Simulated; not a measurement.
The calculation used an electronic-structure code, DFT PBE, scalar-relativistic, plane waves, PAW. All cells share a 420 eV cutoff and Γ-centred k meshes spaced at most about 0.3 Å⁻¹ (about 0.25 or finer for metals, 2π included). No spin polarisation.

These are static total energies at zero pressure.

Compare these two cells of Ga3BSb2, each relaxed at this level.

1.

```
CELL_PARAMETERS angstrom
3.66981 0.00000 0.00000
0.00000 4.30019 0.00000
0.00000 0.00000 8.21854
ATOMIC_POSITIONS crystal
Ga 0.50000 0.00000 0.87361
Ga 0.50000 0.00000 0.27455
Ga 0.50000 0.50000 0.50011
B 0.50000 0.50000 0.22072
Sb 0.00000 0.50000 0.04595
Sb 0.00000 0.00000 0.58506
```

2.

```
CELL_PARAMETERS angstrom
3.56984 0.00000 0.00000
-1.78492 3.09157 0.00000
0.00000 0.00000 10.91103
ATOMIC_POSITIONS crystal
Ga 0.33333 0.66667 0.83246
Ga 0.66667 0.33333 0.16754
Ga 0.00000 0.00000 0.00000
B 0.00000 0.00000 0.50000
Sb 0.33333 0.66667 0.37297
Sb 0.66667 0.33333 0.62703
```

Question: Which is lower in energy, and by how much?

Answer: Cell 1 is lower, by 72 meV/atom. Cell 1 has space group Pmm2 (No. 25), 21.6 Å³/atom and no gap on its mesh; cell 2 has space group P-3m1 (No. 164), 20.1 Å³/atom and no gap. The shortest distance is 2.20 Å (Ga–B) in cell 1 and 2.48 Å (B–Sb) in cell 2. The lower one is the more open, so pressure narrows the difference. Even the lower one lies +0.28 eV/atom against the reference forms of the elements (uncorrected), so neither is stable at this level. In cell 1, Ga on its first site is surrounded by 6 Sb at 3.00–3.16 Å, 1 Ga at 3.30 Å, 2 B at 3.57 Å and 4 Ga at 3.67–3.75 Å; B is surrounded by 3 Ga at 2.20–2.30 Å, 2 Sb at 2.33 Å and 2 Ga at 3.57 Å; Sb on its first site has 2 B at 2.33 Å and 4 Ga at 3.16 Å; 3 more sites not described. In cell 2, Ga on a site of symmetry 3m is surrounded by 3 Ga at 2.75 Å and 3 Sb at 3.05 Å; around B lie 6 Sb at 2.48 Å; Sb has 3 B at 2.48 Å and 3 Ga at 3.05 Å; 1 more site not described. Both come from invented guesses. The lowest form computed isn't among them: it has space group P3m1 (No. 156), 21.9 Å³/atom and lies 27 meV/atom below the best shown.

These runs have no spin–orbit coupling, which can matter for Sb. Cells relaxed within their symmetry can be saddle points. Some types were kept out of the candidates beforehand, so the set may lack a known form.
